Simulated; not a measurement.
A plane-wave DFT run (scalar-relativistic PAW potentials unless the input names others): input and command.

```yaml
crystal:
  lattice:
    - [2.4468849556, 0.0, 0.0]
    - [-1.2234424778, 2.1190645317, 0.0]
    - [0.0, 0.0, 14.0230248489]
  atoms:
    - { symbol: Ni, position: [0.0, 0.0, 0.000153039], spin: 0.72 }
    - { symbol: Ni, position: [0.3333333333, 0.6666666667, 0.1433213748], spin: 0.72 }
    - { symbol: Ni, position: [0.6666666667, 0.3333333333, 0.2857948527], spin: 0.72 }
    - { symbol: Ni, position: [0.0, 0.0, 0.4284908615], spin: 0.72 }
    - { symbol: Ni, position: [0.3333333333, 0.6666666667, 0.5709643395], spin: 0.72 }
    - { symbol: Ni, position: [0.6666666667, 0.3333333333, 0.7141326753], spin: 0.72 }
    - { symbol: Ni, position: [0.3333333333, 0.6666666667, 0.8571428571], spin: 0.72 }
basis:
  ecutwfc: 420
kpoints:
  mp_grid: { grid: [18, 18, 3] }
hamiltonian:
  xc: pbesol
  hubbard: { sites: [{ species: Ni, l: d, u_eff: -5.0 }] }
scf:
  occupations: { method: gaussian, width: 0.1 }
  max_iter: 80
output:
  forces: true
  eigenvalues: true
  stress: true
magnetization:
  spin_polarized: true
```

```bash
dft run input.yaml --threads 2 --pin off --max-ram 5120MiB --backend cpu --events-out ev --progress --plain --runs-dir out
```

Abridged log:
```
Basis set: ecut = 420 eV, 1373 PW (Γ), exchange–correlation on 36×36×192 points (8 copies of the dense FFT grid, shifted against one another)
Bands: 79, of which v1, the nominal top of the filled ones, is band 63 counted from 1 (62 counted from 0)
Symmetry: 12 space group operations
k-points: 101 of 972
SCF iter   1: F=—  HF=-40655.244451 eV  |F-HF|=—  |Δ(HF+E_count)|=         —  Δρ=1.49e-1 (↑1.49e-1 ↓7.19e-2) dr2=3.25e0  dr2_m=7.88e0  M=-0.268 μB ∫|m|=0.272 μB  β_m=0.30  ethr=2.56e-3  ⟨swp⟩=1.9  Hψ=66491  notcnv=0
spin=Collinear: Kerker preconditioning applied to the charge; magnetization (m = ρ↑ − ρ↓) channel mixes plain (no charge-response kernel on spin).
SCF iter   2: F=—  HF=-40654.065461 eV  |F-HF|=—  |Δ(HF+E_count)|=    1.18e0  Δρ=7.80e-2 (↑7.80e-2 ↓6.93e-2) dr2=1.39e0  dr2_m=3.47e0  M=-0.078 μB ∫|m|=0.087 μB  β_m=0.30  ethr=2.56e-3  ⟨swp⟩=2.1  Hψ=24580  notcnv=0
SCF iter   3: F=—  HF=-40654.035469 eV  |F-HF|=—  |Δ(HF+E_count)|=   3.00e-2  Δρ=9.36e-2 (↑9.36e-2 ↓8.96e-2) dr2=6.03e1  dr2_m=1.58e0  M=0.012 μB ∫|m|=0.088 μB  β_m=0.30  ethr=1.10e-3  ⟨swp⟩=2.0  Hψ=19524  notcnv=0  defer=1582
SCF iter   4: F=—  HF=-40653.746796 eV  |F-HF|=—  |Δ(HF+E_count)|=   2.89e-1  Δρ=5.56e-2 (↑5.56e-2 ↓5.24e-2) dr2=2.09e1  dr2_m=7.29e-1  M=0.062 μB ∫|m|=0.101 μB  β_m=0.30  ethr=1.10e-3  ⟨swp⟩=2.0  Hψ=15512  notcnv=0  defer=1582
SCF iter   5: F=—  HF=-40653.695182 eV  |F-HF|=—  |Δ(HF+E_count)|=   5.16e-2  Δρ=5.33e-2 (↑5.33e-2 ↓5.26e-2) dr2=1.43e1  dr2_m=3.46e-1  M=0.084 μB ∫|m|=0.109 μB  β_m=0.30  ethr=1.10e-3  ⟨swp⟩=2.0  Hψ=17062  notcnv=0  defer=1580
SCF iter   6: F=—  HF=-40653.666340 eV  |F-HF|=—  |Δ(HF+E_count)|=   2.88e-2  Δρ=4.58e-2 (↑4.13e-2 ↓4.58e-2) dr2=1.10e1  dr2_m=1.69e-1  M=0.091 μB ∫|m|=0.110 μB  β_m=0.30  ethr=1.10e-3  ⟨swp⟩=2.0  Hψ=18582  notcnv=0  defer=1579
SCF iter   7: F=—  HF=-40653.577550 eV  |F-HF|=—  |Δ(HF+E_count)|=   8.88e-2  Δρ=1.73e-2 (↑1.42e-2 ↓1.73e-2) dr2=5.50e-1  dr2_m=8.25e-2  M=0.096 μB ∫|m|=0.110 μB  β_m=0.30  ethr=1.10e-3  ⟨swp⟩=2.0  Hψ=16004  notcnv=0  defer=1585
SCF iter   8: F=—  HF=-40653.559964 eV  |F-HF|=—  |Δ(HF+E_count)|=   1.76e-2  Δρ=1.48e-2 (↑1.25e-2 ↓1.48e-2) dr2=1.10e0  dr2_m=4.25e-2  M=0.091 μB ∫|m|=0.103 μB  β_m=0.30  ethr=4.37e-4  ⟨swp⟩=1.0  Hψ=15232  notcnv=0  defer=1585
   ...
SCF iter  26: F=—  HF=-40653.541693 eV  |F-HF|=—  |Δ(HF+E_count)|=   1.62e-7  Δρ=8.38e-5 (↑8.25e-5 ↓8.38e-5) dr2=2.12e-5  dr2_m=7.41e-8  M=0.001 μB ∫|m|=0.001 μB  β_m=0.32  ethr=7.78e-9  ⟨swp⟩=1.0  Hψ=14650  notcnv=0  defer=1584
SCF iter  27: F=—  HF=-40653.541693 eV  |F-HF|=—  |Δ(HF+E_count)|=   3.11e-8  Δρ=4.06e-5 (↑3.80e-5 ↓4.06e-5) dr2=2.26e-5  dr2_m=1.17e-8  M=0.000 μB ∫|m|=0.000 μB  β_m=0.30  ethr=7.78e-9  ⟨swp⟩=1.0  Hψ=14349  notcnv=0  defer=1584
SCF iter  28: F=—  HF=-40653.541693 eV  |F-HF|=—  |Δ(HF+E_count)|=   7.75e-8  Δρ=1.83e-5 (↑1.83e-5 ↓1.77e-5) dr2=8.22e-7  dr2_m=4.54e-9  M=0.000 μB ∫|m|=0.000 μB  β_m=0.29  ethr=7.78e-9  ⟨swp⟩=1.0  Hψ=14349  notcnv=0  defer=1584
SCF iter  29: F=—  HF=-40653.541693 eV  |F-HF|=—  |Δ(HF+E_count)|=   1.54e-8  Δρ=3.54e-5 (↑3.38e-5 ↓3.54e-5) dr2=1.63e-5  dr2_m=1.28e-9  M=0.000 μB ∫|m|=0.000 μB  β_m=0.29  ethr=6.52e-10  ⟨swp⟩=1.0  Hψ=14349  notcnv=0  defer=1584
SCF iter  30: F=—  HF=-40653.541693 eV  |F-HF|=—  |Δ(HF+E_count)|=   4.15e-8  Δρ=3.77e-6 (↑3.67e-6 ↓3.77e-6) dr2=1.63e-7  dr2_m=8.84e-10  M=0.000 μB ∫|m|=0.000 μB  β_m=0.40  ethr=6.52e-10  ⟨swp⟩=1.0  Hψ=14349  notcnv=0  defer=1584
SCF iter  31: F=—  HF=-40653.541693 eV  |F-HF|=—  |Δ(HF+E_count)|=   3.38e-9  Δρ=1.01e-5 (↑9.75e-6 ↓1.01e-5) dr2=7.66e-7  dr2_m=2.15e-10  M=0.000 μB ∫|m|=0.000 μB  β_m=0.26  ethr=7.94e-11  ⟨swp⟩=7.5  Hψ=62450  notcnv=0  recentre
SCF iter  32: F=—  HF=-40653.541693 eV  |F-HF|=—  |Δ(HF+E_count)|=   1.37e-9  Δρ=8.99e-6 (↑8.99e-6 ↓8.86e-6) dr2=7.37e-7  dr2_m=1.91e-10  M=0.000 μB ∫|m|=0.000 μB  β_m=0.16  ethr=1.30e-10  ⟨swp⟩=1.0  Hψ=14349  notcnv=0
SCF iter  33: F=-40653.541693 eV  HF=-40653.541693 eV  |F-HF|=1.39e-8  |Δ(HF+E_count)|=   3.14e-9  Δρ=1.20e-6 (↑1.20e-6 ↓1.10e-6) dr2=1.42e-8  dr2_m=7.19e-11  M=0.000 μB ∫|m|=0.000 μB  ethr=7.94e-11  ⟨swp⟩=2.0  Hψ=33267  notcnv=0
SCF 1 converged in 33 iterations: F = -40653.541693 eV  dr2 = 1.42e-8
WARN: the starting moments were not kept: the SCF closed with an absolute magnetisation of 1.2e-5 μB, where they sum to 5.04 μB in size (7 sites). That is at most 0.1 of that sum. Measured as dr2_m measures the in/out step, that magnetisation stands 7.2e-11 eV from none, at or under the dr2_threshold of 1.0e-7 eV: it is no larger than a step whose dr2_m would equal this threshold. The system may hold no moment; this SCF shows only that its start led to no more than that. To try another start: raise the starting moments (crystal.atoms[].spin, magnetization.per_species, magnetization.initial_mag ...
SCF converged after 33 iterations
Magnetization: 0.0000 μB (63.0000 up, 63.0000 down)
Absolute magnetization: 0.0000 μB (∫|ρ↑−ρ↓|, with the PAW one-centre terms)
Spin contamination: 0.0000 ħ² per cell (⟨S²⟩ above its minimum at these occupations)
Per-site moments (μB) at R_I (Å): [(2.21815913e-6, 1.00934004), (1.62530460e-6, 1.00934004), (1.03517122e-6, 1.00934004), (1.03517122e-6, 1.00934004), (1.62530460e-6, 1.00934004), (2.21815913e-6, 1.00934004), (2.50151624e-6, 1.00934004)]
Free energy (F): -40653.541693 eV
Harris-Foulkes:  -40653.541693 eV  (|F-HF|=1.39e-8)
Internal energy: -40653.386014 eV  (E = F + TS)
E sigma→0 (E₀):  -40653.463853 eV
Entropy (-TS):   -0.155680 eV (-22.240 meV/atom)
Fermi energy:    20.011990 eV
--- Forces (eV/Å), atoms counted from 1 ---
  atom   1  Ni     0.00000000     0.00000000    -0.00835981
  atom   2  Ni     0.00000000     0.00000000    -0.00491274
  atom   3  Ni     0.00000000     0.00000000    -0.00487352
  atom   4  Ni     0.00000000     0.00000000     0.00487352
  atom   5  Ni     0.00000000     0.00000000     0.00491274
  atom   6  Ni     0.00000000     0.00000000     0.00835981
  atom   7  Ni     0.00000000     0.00000000     0.00000000
--- Stress (GPa, compression-positive) ---
        2.296014       0.000000       0.000000
        0.000000       2.296014       0.000000
        0.000000       0.000000       1.850140
  P = ⅓ Tr σ = 2.1474 GPa (21.474 kbar)
Occupation matrices written to <dir>
```

Q: Find the fault.

A: The fault is an enormous or negative U (hamiltonian.hubbard: not typed → {"sites": [{"species": "Ni", "l": "d", "u_eff": -5.0}]}, the first being the value of the sound run). Setting it back cures it. The run converged all the same, with an energy at zero smearing 2.7 eV/atom below the reference's (the Hamiltonian itself differs), pressure 2.15 GPa, largest force 0.008 eV/Å, no gap on the mesh, so convergence alone doesn't show that an input is right. A reference run on usual settings, whose relaxation ended at this geometry, converged, and the end of its own relaxation has pressure -0.01 GPa, largest force 0.001 eV/Å, no gap on the mesh.

The run took 2.5 min on 2 threads of AMD EPYC (Zen 3), on a shared host, peak memory 1.2 GiB.